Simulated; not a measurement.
**17O nuclear quadrupole resonance in Mg₃BH₃O₆**

Cell: a structure deposited in the COD, ions relaxed with PBE at fixed cell.

```
Mg B H O
1.0
     8.92400    0.00000    0.00000
    -4.46200    7.72841    0.00000
     0.00000    0.00000    3.11600
Mg B H O
6 2 6 12
Cartesian
  1.8179 2.6478 0.7790
  -1.3842 2.8982 2.3370
  5.7220 0.2504 0.7790
  2.6441 5.0806 2.3370
  5.8462 4.8302 0.7790
  -1.2600 7.4780 2.3370
  0.0000 5.1523 0.7790
  4.4620 2.5761 2.3370
  3.7004 6.4414 0.7790
  -3.7282 6.4253 2.3370
  1.4954 -0.0160 0.7790
  0.7616 1.2870 2.3370
  8.1902 1.3031 0.7790
  2.9666 7.7444 2.3370
  3.9324 5.4996 0.7790
  -2.7966 6.1553 2.3370
  2.1950 0.6557 0.7790
  0.5296 2.2288 2.3370
  7.2586 1.5731 0.7790
  2.2670 7.0727 2.3370
  1.2925 4.6466 0.7790
  5.5461 3.4426 2.3370
  -0.2083 6.5244 0.7790
  3.1695 3.0818 2.3370
  -1.0841 4.2858 0.7790
  4.6703 1.2040 2.3370
```

Atoms are numbered from 1 in the order listed; like atoms form one site, named after its first atom.

All values are calculated (DFT, r2SCAN, plane waves and PAW, scalar-relativistic, 500 eV cutoff, Γ-centred 3×3×7 k-points, Fermi–Dirac smearing 0.02 eV), not measured.

17O: I = 5/2, Q = -25.58 mb (year-2017 value). Static lattice, zero field.

Sites with a gradient: O15 (atoms 15, 16, 17, 18, 19, 20; 1 H at 0.97 Å, 3 Mg at 2.03–2.06 Å); O21 (atoms 21, 22, 23, 24, 25, 26; 1 B at 1.39 Å, 3 Mg at 2.07–2.11 Å; also 1 Mg at 3.33 Å).

Task: The simulated spectrum has lines at 0.994, 1.18, 1.30, 2.17, 2.60 MHz. Sort them into the sets that belong together, and say which site each set most likely comes from.

Result: For I = 5/2 and η = 0 the lines are 3|C_Q|/20 and twice that; η pulls their ratio below 2. At large η the states mix, and weaker lines appear at sums of the main ones; lines under 5 % of the strongest are left out. O15: 1.30, 2.60 MHz (|C_Q| = 8.67 MHz, η = 0.01). O21: 0.994, 1.18, 2.17 MHz (|C_Q| = 4.32 MHz, η = 0.80).

The sites follow from the calculation. At O15 V_zz points along its shortest bond, to H (within 4°). Like point charges on the first shell alone (each adding as 1/d³) would give the same order.

The largest force is 0.4 eV/Å, so the atoms aren't at the calculated equilibrium and relaxing them would move these values.

Hardware: 1 thread of Arm Neoverse V2 (aarch64; 8 cores open to the job, memory cap 2.5 GiB, no GPU), a shared host with a load of 0.4 a core. Wall time 44 s, CPU time 44 s, peak memory 1.1 GiB.
